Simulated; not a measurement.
**Sn₄C and its competing phases**

All numbers below come from an electronic-structure code, DFT PBE, scalar-relativistic, plane waves, PAW. All cells share a 420 eV cutoff and Γ-centred k meshes spaced at most about 0.3 Å⁻¹ (about 0.25 or finer for metals, 2π included). No spin polarisation.

The zero of energy is the elements' standard structures at the same level; no fitted shifts are applied. The references include grey tin.

These are static total energies at zero pressure. The reference form of C is held partly by dispersion forces, which this level lacks.

The competitors are the elements and 1 reference phase of this chemical system (from databases or known types: SnC2), relaxed at the same level; other known phases may be missing.

The candidate was reached from: random cell.

```cif
data_structure
_symmetry_space_group_name_H-M 'P 1'
_symmetry_Int_Tables_number 1
_cell_length_a 5.4162
_cell_length_b 5.4162
_cell_length_c 5.4162
_cell_angle_alpha 109.471
_cell_angle_beta 109.471
_cell_angle_gamma 109.471
_cell_volume 122.31
loop_
_atom_site_label
_atom_site_type_symbol
_atom_site_fract_x
_atom_site_fract_y
_atom_site_fract_z
_atom_site_occupancy
Sn1 Sn 0.50000 0.50000 0.50000 1
Sn2 Sn 0.00000 0.00000 0.50000 1
Sn3 Sn 0.00000 0.50000 0.00000 1
Sn4 Sn 0.50000 0.00000 0.00000 1
C1 C 0.00000 0.00000 0.00000 1
```

Q: Where does it stand against these competitors?

A: Not stable. Its formation energy is 0.883 eV/atom. The lowest competing mixture at this composition is this:

```json
{"phase": "Sn", "space group": "-", "source": "element", "share of atoms": "0.8000", "ΔE_f (eV/atom)": "0.000"}
{"phase": "C", "space group": "-", "source": "element", "share of atoms": "0.2000", "ΔE_f (eV/atom)": "-0.0002"}
```

The lowest database cell of C (-0.0002) lies slightly below the reference, hence the non-zero entry.

The mixture lies at 0.000 eV/atom, and the candidate lies 0.88 eV/atom above it. The candidate matches no cell in the subsets of the Crystallography Open Database and the Materials Project at hand. The margin is far too high for a likely synthesis.
